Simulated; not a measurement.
# Electron–phonon scattering in BeCo in the Bh ordering, part 2 of 6

How good a conductor is BeCo in the Bh ordering when only phonons scatter, and how much computing does the answer need?

DFT PBE, scalar-relativistic, plane waves, PAW.

So far. Step 2 (Relaxing cell and atoms): The largest force is now zero by symmetry and the largest stress component 0.0023 GPa. The relaxed cell has a = 2.441, c = 3.525 Å (conventional setting).

The structure was built from a prototype and need not be the compound's stable phase.

## Step 3: Relaxing tightly for phonons

No force is left; the cell is relaxed once more with another smearing and tight thresholds.

input.yaml

```yaml
crystal:
  lattice:
    - [2.440619312, 2.9505e-06, 0.0]
    - [-1.2203122113, 2.1136368499, 0.0]
    - [0.0, 0.0, 3.5252629504]
  atoms:
    - { symbol: Be, position: [0.3333333333, 0.6666666667, 0.25] }
    - { symbol: Co, position: [0.6666666667, 0.3333333333, 0.75], spin: 0.18 }
kpoints:
  mp_grid: { grid: [15, 15, 8] }
hamiltonian:
  xc: pbe
scf:
  occupations: { method: gaussian, width: 0.15 }
output:
  forces: true
  stress: true
  eigenvalues: true
  populations: true
  write_density: true
  write_potential: true
  elf: true
  volumetric_format: npy
magnetization:
  spin_polarized: true
relax:
  adjacent_minimum: "off"
  f_tol: 0.001
  max_steps: 60
  cell: { stress_tol: 0.01 }
```

On the command line:

```bash
$ dft run input.yaml --threads 4 --pin off --max-ram 8192MiB --backend cpu --events-out ev --progress --plain --runs-dir out
```

Numbers of over 12 decimals in the logs are rounded to 6 here.

Output:

```text
[the first part of the log is left out]
  E_aug_tail   = 0.000109  (compensation charges beyond the density's cutoff)
  E_ewald      = -2313.341197
  E_smearing   = -0.019927  (= −TS)
  E_closure    = 0.000000  (closes the sum)
  Σ components = -5219.210017   (vs F -5219.210017, Δ=0.00e0)
[...]
--- Stress (GPa, compression-positive) ---
        0.004973      -0.000000      -0.000000
       -0.000000       0.004973      -0.000000
       -0.000000      -0.000000      -0.004228
  P = ⅓ Tr σ = 0.0019 GPa (0.019 kbar)
--- Band table (eV; the first three rows and the last of 270) ---
[...]
--- Relaxed structure (1 steps of the walk, 1 accepted, 1 SCFs on fresh bases) ---
[...]
cell:  # Å, volume = 18.1854 Å³
    - [2.440619, 2.950553142868224e-6, 0.0]
    - [-1.220312, 2.113637, 0.0]
    - [0.0, 0.0, 3.5252629504]
  atoms:
    - { symbol: Be, position: [0.333333, 0.666667, 0.25] }
    - { symbol: Co, position: [0.666667, 0.333333, 0.75] }
--- Löwdin populations: 2 sites ---
  site symbol       q [e]    m [muB]
     0     Be      1.0469    -0.0008
     1     Co     17.2082     0.0656
  spilling = 0.039204 (of n_electrons = 19.000000)
```

Run time: 6.3 s. Hardware: 4 threads of Arm Neoverse V2, shared host; peak memory 0.38 GiB.

Little changed from the start: no atom moved by 0.005 Å and no cell edge by 0.1 %.

Numbers from this step:

* magnetization: 0.05887 μB
* absolute magnetization: 0.07308 μB
* site moments: -0.003180, 0.06545 μB
* pressure: 0.001906 GPa

Spin density in the ac plane at fractional y = 0.333, with atoms of Co within 0.2 Å of it.

Ten even steps from '0' (0.00 e/Å³) to '9' (0.23 e/Å³):
```
0000000000000
0000000000000
0000000233210
0000001499510
0000001499510
0000000233210
0000000000000
0000000000000
0000000000000
0000000000000
0000000000000
0000000000000
0000000000000
0000000000000
0000000000000
0000000000000
0000000000000
0000000000000
```
Columns run along a (2.4 Å), rows up along c (3.5 Å). Atoms in or near the plane, at fractional coordinates: Co at (0.67, 0.75).

Valence density in the ac plane at fractional y = 0.333, with atoms of Co within 0.2 Å of it. It is the smooth field of the valence electrons, not physical close to the nuclei.

Ten steps, logarithmic in the rise over the least value, from '0' (0 e/Å³) to '9' (46 e/Å³):
```
0000011233221
1000013455532
1000124688753
2000135899864
2000135899864
1000124688753
1000013455532
0000011233221
0000000111100
0000000000000
0000000000000
0000000000000
0000000000000
0000000000000
0000000000000
0000000000000
0000000000000
0000000111100
```
Columns run along a (2.4 Å), rows up along c (3.5 Å). Atoms in or near the plane, at fractional coordinates: Co at (0.67, 0.75).

ELF in the ac plane at fractional y = 0.333, with atoms of Co within 0.2 Å of it. It is the smooth field of the valence electrons, not physical close to the nuclei.

Values, 18 rows by 13 columns:
```
0.22 0.32 0.40 0.36 0.25 0.19 0.20 0.23 0.25 0.25 0.23 0.21 0.19
0.18 0.25 0.34 0.29 0.19 0.20 0.28 0.43 0.57 0.59 0.48 0.32 0.22
0.18 0.21 0.31 0.25 0.17 0.23 0.44 0.74 0.89 0.91 0.81 0.54 0.27
0.18 0.20 0.30 0.23 0.17 0.26 0.57 0.88 0.97 0.98 0.93 0.70 0.33
0.18 0.20 0.30 0.23 0.17 0.26 0.57 0.88 0.97 0.98 0.93 0.70 0.33
0.18 0.21 0.31 0.25 0.17 0.23 0.44 0.74 0.89 0.91 0.81 0.54 0.27
0.18 0.25 0.34 0.29 0.19 0.20 0.28 0.43 0.57 0.59 0.48 0.32 0.22
0.22 0.32 0.40 0.36 0.25 0.19 0.20 0.23 0.25 0.25 0.23 0.21 0.19
0.33 0.42 0.45 0.43 0.36 0.27 0.21 0.18 0.17 0.17 0.18 0.19 0.24
0.44 0.47 0.47 0.47 0.45 0.40 0.33 0.26 0.23 0.22 0.25 0.30 0.37
0.47 0.45 0.43 0.43 0.46 0.47 0.46 0.42 0.40 0.39 0.41 0.45 0.47
0.44 0.36 0.32 0.34 0.40 0.47 0.51 0.52 0.51 0.51 0.51 0.51 0.49
0.40 0.29 0.23 0.26 0.35 0.45 0.52 0.55 0.56 0.56 0.56 0.54 0.49
0.40 0.29 0.23 0.26 0.35 0.45 0.52 0.55 0.56 0.56 0.56 0.54 0.49
0.44 0.36 0.32 0.34 0.40 0.47 0.51 0.52 0.51 0.51 0.51 0.51 0.49
0.47 0.45 0.43 0.43 0.46 0.47 0.46 0.42 0.40 0.39 0.41 0.45 0.47
0.44 0.47 0.47 0.47 0.45 0.40 0.33 0.26 0.23 0.22 0.25 0.30 0.37
0.33 0.42 0.45 0.43 0.36 0.27 0.21 0.18 0.17 0.17 0.18 0.19 0.24
```
Columns run along a (2.4 Å), rows up along c (3.5 Å). Atoms in or near the plane, at fractional coordinates: Co at (0.67, 0.75).

The largest force is now zero by symmetry and the largest stress component 0.0050 GPa, small enough for phonons.

## Step 4: Lattice stability: q 2×2×1, k 8×8×5

Couplings are defined for a stable lattice alone, so phonons come first.

input.yaml

```yaml
crystal:
  lattice:
    - [2.440619312, 2.9506e-06, 0.0]
    - [-1.2203122113, 2.1136368499, 0.0]
    - [0.0, 0.0, 3.5252629504]
  atoms:
    - { symbol: Be, position: [0.3333333333, 0.6666666667, 0.25], spin: -0.01 }
    - { symbol: Co, position: [0.6666666667, 0.3333333333, 0.75], spin: 0.13 }
kpoints:
  mp_grid: { grid: [8, 8, 5] }
hamiltonian:
  xc: pbe
scf:
  occupations: { method: gaussian, width: 0.15 }
output:
  eigenvalues: true
  populations: true
magnetization:
  spin_polarized: true
phonons:
  method: dfpt
  qmesh: [2, 2, 1]
  temperatures: { t_max: 1000, t_step: 50 }
  qpath:
    path:
      - [[0.0, 0.0, 0.0], [0.5, 0.0, 0.0], [0.33333333, 0.33333333, 0.0], [0.0, 0.0, 0.0], [0.0, 0.0, 0.5], [0.5, 0.0, 0.5], [0.33333333, 0.33333333, 0.5], [0.0, 0.0, 0.5]]
      - [[0.5, 0.0, 0.5], [0.5, 0.0, 0.0]]
      - [[0.33333333, 0.33333333, 0.5], [0.33333333, 0.33333333, 0.0]]
    npoints: 10
```

Output:

```text
[...]
Crystal: 2 atoms, lattice volume = 18.185 Å³
Basis set: ecut = 420 eV, 341 PW (Γ), exchange–correlation on 36×36×48 points (8 copies of the dense FFT grid, shifted against one another)
Bands: 14, of which v1, the nominal top of the filled ones, is band 10 counted from 1 (9 counted from 0)
Symmetry: 12 space group operations
[...]
k-points: 30 of 320 (time reversal used)
[...]
Starting moments: Σ|m| = 0.14 μB on 2 of 2 sites
[...]
SCF 1 converged in 18 iterations: F = -5219.184476 eV  dr2 = 1.39e-10
[...]
a single point of the input's cell can leave the moments in the input for a lower state (scf.lower_state_search): this run first made a single point of its cell. This run's own SCFs start from the density of the state that the single point found, with the moments in the input. The single point stayed on the moments in the input.
Stability of the state it starts from, as read at its close in the collinear treatment: not read negative (Ritz values of 1 − χ₀K, real part plus size of imaginary part, from 0.25 to 0.42, by its mixing steps under the symmetry group of the SCF that read it); its run was given moments
[...]
SCF iter   1: F=—  HF=-5219.184476 eV  |F-HF|=—  |Δ(HF+E_count)|=         —  Δρ=3.49e-7 (↑1.12e-7 ↓3.49e-7)  dr2=1.49e-11  dr2_m=7.65e-12  M=0.097 μB ∫|m|=0.114 μB  β_m=0.65  ethr=5.68e-9  ⟨swp⟩=3.9  Hψ=7023  notcnv=0
eigensolver tolerance schedule: the retry pair's looser diagonalisation over-reported the residual by 72573.70 of it (diagonalisation noise at 0.15 of the residual, at the tolerance the schedule requests for it); recorded, not acted on — ethr = c·dr2/N_el stays at c = 1.0e-1
[...]
SCF iter   2: F=—  HF=-5219.184476 eV  |F-HF|=—  |Δ(HF+E_count)|=  1.30e-10  Δρ=3.67e-7 (↑3.67e-7 ↓2.05e-7)  dr2=3.66e-11  dr2_m=1.27e-12  M=0.097 μB ∫|m|=0.114 μB  β_m=0.30  ethr=1.00e-12  ⟨swp⟩=2.6  Hψ=1520  notcnv=0
[...]
SCF iter   6: F=-5219.184476 eV  HF=-5219.184476 eV  |F-HF|=4.55e-12  |Δ(HF+E_count)|=    0.00e0  Δρ=9.31e-8 (↑9.31e-8 ↓6.98e-8)  dr2=3.83e-12  dr2_m=3.12e-14  M=0.097 μB ∫|m|=0.114 μB  ethr=1.00e-12  ⟨swp⟩=3.0  Hψ=2894  notcnv=0
SCF 2 converged in 6 iterations: F = -5219.184476 eV  dr2 = 3.83e-12
phonons: the bands overlap, so this run is a metal and interpolates without the dipole-dipole term. If the crystal is really an insulator or semiconductor, its LO-TO splitting is missing
NSCF: frozen V_eff on 30 k-points
[...]
DFPT response loops at q = (0, 0, 0) (fractional): preconditioner auto → Kerker (q_TF=auto, 2.748 Å⁻¹) (partly filled bands, converged f_vac=0.000); β = 1.00, the filter's whole step (`scf.mixing.beta` (0.30) is not read by the response loops under this deck's `scf.mixing.preconditioner`; to damp them name `kerker` or `kerker_dos`, under which they read `scf.mixing.beta`, and type it under 1.00, their step now; both keys bind the ground state too); Broyden in place of MSR1
[...]
SCF converged after 6 iterations
Magnetization: 0.0974 μB (9.5487 up, 9.4513 down)
Absolute magnetization: 0.1143 μB (∫|ρ↑−ρ↓|, with the PAW one-centre terms)
[...]
Per-site moments (μB) at R_I (Å): [(-0.00332609, 0.930863), (0.104815, 0.930863)]
Free energy (F): -5219.184476 eV
[...]
Internal energy: -5219.162385 eV  (E = F + TS)
E sigma→0 (E₀):  -5219.173431 eV
Entropy (-TS):   -0.022091 eV (-11.045 meV/atom)
Fermi energy:    14.297336 eV
[...]
--- Band table (eV; the first three rows and the last of 60) ---
  k-point 0 ↑: bands = [... 6 lower, 12.5799, 12.5799, 13.6165, 14.1502, 14.1502, 21.5522, 29.3804, 29.3804]
  k-point 1 ↑: bands = [... 6 lower, 12.5927, 12.5927, 12.9101, 14.1170, 14.1170, 23.6167, 29.4322, 29.4322]
  k-point 2 ↑: bands = [... 6 lower, 12.4359, 12.6137, 12.6137, 14.0639, 14.0639, 27.9992, 29.5016, 29.5016]
  k-point 29 ↓: bands = [... 6 lower, 11.9984, 12.4317, 13.2375, 15.2031, 17.7731, 19.0216, 21.7170, 22.8640]
--- Phonons (Γ-DFPT): 4 representative perturbations + reference (Σ response iterations 12) ---
  ASR residual: 2.519e-4 → 0.000e0 eV/Å²; symmetrization residual: 7.583e-7 eV/Å²
  ASR residual per site (eV/Å²): 2.52e-4 9.23e-5
  Γ frequencies (cm⁻¹): 0.00 0.00 0.00 317.72 317.72 544.00
--- Phonons (arbitrary-q DFPT): 2 irreducible q on the 2×2×1 mesh ---
  q = [0.0000, 0.0000, 0.0000] (star 1, of the zone-centre solve; hermiticity 1.78e-7, symmetrization 2.31e-8): -0.00 -0.00 0.00 317.72 317.72 544.00
  q = [0.0000, -0.5000, 0.0000] (star 3, 6 solved perturbations in 534 linear systems a pass and spin channel, the states on 102 of 320 k-point pairs; hermiticity 4.83e-8, symmetrization 2.92e-8): 137.58 200.91 238.90 363.95 411.42 561.37
  sum rule: each row above includes the acoustic sum rule's correction from the zone centre's row sums; it moved no ω² by more than (2.76 cm⁻¹)²
  mesh force constants: q→R imaginary residual 8.90e-18; ASR residual 2.519e-4 → 0.000e0 eV/Å²; symmetrization residual 8.882e-15 eV/Å²
  interpolated dispersion: 93 rows × 6 modes
  density of states and harmonic sums: on the 30×30×18 q-mesh, interpolated from the force constants of a 2×2×1 supercell (no non-analytic term)
  largest difference from the sums on the solved wave vectors: F 1.01e-1 eV, S 1.65e-4 and C_V 6.46e-5 eV/K
  zero-point energy: 0.113471 eV/cell   skipped modes (ω ≤ 0): 3   left out of the sums: 3.09e-5 of the cell's modes: C_V's classical limit lies that fraction below 3 k_B per atom; for a crystal, a wire or a layer, F and S can be off by more, and a phonons.interpolated_qmesh denser along its periods is the remedy for the sampling
--- Löwdin populations: 2 sites ---
  site symbol       q [e]    m [muB]
     0     Be      1.0514     0.0016
     1     Co     17.2087     0.1034
  spilling = 0.038943 (of n_electrons = 19.000000)
```

It took 12 s on 4 threads; peak memory 0.51 GiB.

Reading the cycles: dr2 is the Hartree energy of the density residual (eV), the measure of convergence; HF is the Harris–Foulkes estimate of the energy, which meets the free energy F at convergence.

Numbers from this step:

```
magnetization                                                                  : 0.09742 μB
absolute magnetization                                                         : 0.1143 μB
site moments                                                                   : -0.003326, 0.1048 μB
zero point energy                                                              : 0.1135 eV/cell
share of imaginary modes in the plain interpolation between solved wavevectors : 0
highest frequency, solved or plainly interpolated                              : 563.6 cm⁻¹
Debye temperature (second moment)                                              : 623 K
```

Solved on the 2×2×1 mesh alone; all other wavevectors are interpolated, and an axis with one point has no dispersion of its own. Phonon branches along the path, in cm⁻¹:

| point | branch 1 | branch 2 | branch 3 | branch 4 | branch 5 | branch 6 |
| --- | --- | --- | --- | --- | --- | --- |
| Γ | 0 | 0 | 0 | 318 | 318 | 544 |
| halfway | 98 | 143 | 170 | 341 | 367 | 552 |
| M | 138 | 201 | 239 | 364 | 411 | 561 |
| halfway | 159 | 206 | 242 | 368 | 410 | 562 |
| K | 176 | 213 | 247 | 372 | 411 | 564 |
| halfway | 119 | 160 | 185 | 349 | 376 | 555 |
| Γ | 0 | 0 | 0 | 318 | 318 | 544 |
| halfway | 79 | 79 | 135 | 308 | 308 | 527 |
| A | 116 | 116 | 198 | 296 | 296 | 507 |
| halfway | 175 | 196 | 205 | 309 | 354 | 533 |
| L | 211 | 219 | 252 | 321 | 403 | 558 |
| halfway | 212 | 230 | 252 | 340 | 395 | 560 |
| H | 213 | 247 | 247 | 372 | 372 | 564 |
| halfway | 190 | 206 | 209 | 318 | 362 | 539 |
| A | 116 | 116 | 198 | 296 | 296 | 507 |
| jump to L | 211 | 219 | 252 | 321 | 403 | 558 |
| halfway | 176 | 206 | 246 | 347 | 408 | 560 |
| M | 138 | 201 | 239 | 364 | 411 | 561 |
| jump to H | 213 | 247 | 247 | 372 | 372 | 564 |
| halfway | 210 | 213 | 247 | 372 | 395 | 564 |
| K | 176 | 213 | 247 | 372 | 411 | 564 |

The phonon branches as a text plot (rows in cm⁻¹):

```
    552 |**********************        ************     *********
    528 |                      **    **            ***
    505 |                        ****                 **
    481 |
    458 |
    434 |
    411 |      *********                 ***            *****  **
    387 |    **         **              *   ******           **
    364 |   * *********** *           **     ***  **      *******
    341 |  ***           ****        *      *   **  *    *
    317 |***                *****   * ******      ****  *
    294 |                        *****               ***
    270 |
    247 |       *******                 **********      *********
    223 |     **    ** *               ************          ****
    200 |    * *****  ***         **********     ************ **
    176 |   * *    **** **       *   **             *           *
    153 |   **   **    * **          *               *    **
    129 |     ***       ****    *  **                 *     *
    106 |  ***            **     **                    *
     82 | **               **  **
     59 | **                *  *
     35 |**                  **
     12 |*                    *
         Γ      M    K        Γ   A       L   H       A|L  M|H  K
```

Lowest modes at the softest wavevector of the mesh. Modes at q = (0.500, 0.000, 0.000), with each element's share of the kinetic energy:

| mode | frequency (cm⁻¹) | Be % | Co % |
| --- | --- | --- | --- |
| 1 | 137.6 | 26 | 74 |
| 2 | 200.9 | 2 | 98 |
| 3 | 238.9 | 6 | 94 |
| 4 | 364.0 | 74 | 26 |
| 5 | 411.4 | 94 | 6 |
| 6 | 561.4 | 98 | 2 |

Displacements in mode 1 (137.6 cm⁻¹), the largest set to 1, in the home cell:
```
Be1  0.58 -1.00  0.00
Co2  0.38 -0.67  0.00
```

Displacements in mode 3 (238.9 cm⁻¹), the largest set to 1, in the home cell:
```
Be1  0.64  0.37  0.00
Co2 -1.00 -0.58  0.00
```

Among the solved wavevectors the lowest mode, translations apart, is 138 cm⁻¹, so these are real on this k mesh.

(Part 2 of 6 ends here.)

[Logs are printed without paths, hosts, clocks, repeated set-up lines and the standing remarks that a program may print on its own settings, such as how far it seeks lower states.]

[Hosts, paths, dates, database ids (printed as entryN), source tags and the programs' standing remarks are cut or masked in the printed files.]
